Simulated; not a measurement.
**Nb, dhcp: geometry optimisation**

Level of theory: DFT, RPBE, plane waves (420 eV) with PAW, scalar-relativistic. (PAW data from PBE, frozen cores regenerated.)

k-point mesh 12×12×4, Fermi-Dirac smearing 0.1 eV, no spin polarisation. Cell and atoms relax.

Starting structure:

```yaml
crystal:
  lattice:
    - [2.9403180252, 0.0, 0.0]
    - [-1.4701590126, 2.546390105, 0.0]
    - [0.0, 0.0, 9.6030786702]
  atoms:
    - { symbol: Nb, position: [0.0, 0.0, 0.0] }
    - { symbol: Nb, position: [0.0, 0.0, 0.5] }
    - { symbol: Nb, position: [0.3333333333, 0.6666666667, 0.25] }
    - { symbol: Nb, position: [0.6666666667, 0.3333333333, 0.75] }
hamiltonian:
  xc: rpbe
  pseudopotentials:
    kind: paw
    paw:
      Nb: "pseudopotentials/Nb.paw"
basis:
  ecutwfc: 420
  fft_grid_basis: typed
kpoints:
  mp_grid: { grid: [12, 12, 4], shift: [0, 0, 0] }
magnetization:
  spin_polarized: false
scf:
  occupations: { method: fermi_dirac, width: 0.1 }
relax:
  max_steps: 60
  f_tol: 0.01
  cell: {}
```

**Question.** What cell does the relaxation end in?

**Answer.** P6_3/mmc with a = 2.884 Å, c = 10.558 Å (c/a = 3.660); 19.02 Å³ per atom against 17.98 at the start (5.8 %).

**Question.** How much energy does the relaxation gain?

**Answer.** 68.1 meV per atom.

Path of the relaxation (the plane waves are chosen anew near the end, which can shift the energy a little):

```csv
step,E − E(final) (meV/atom),V (Å³/atom),P (GPa),max force (eV/Å)
0,68.08,17.975,10.23,0.000
1,51.73,20.035,-7.06,0.000
2,26.40,19.191,-1.08,0.000
3,16.76,18.924,0.95,0.000
4,6.45,18.585,3.79,0.000
5,1.96,18.912,0.84,0.000
6,0.31,19.006,0.10,0.000
7,0.30,19.019,0.00,0.000
8,0.00,19.019,0.00,0.000
```

Timing: the RPBE relaxation behind this (4 atoms in its input) took 35 s (wall time) on 2 threads of Intel Xeon Platinum 8488C (Sapphire Rapids). The host was shared, and the program was a development build.
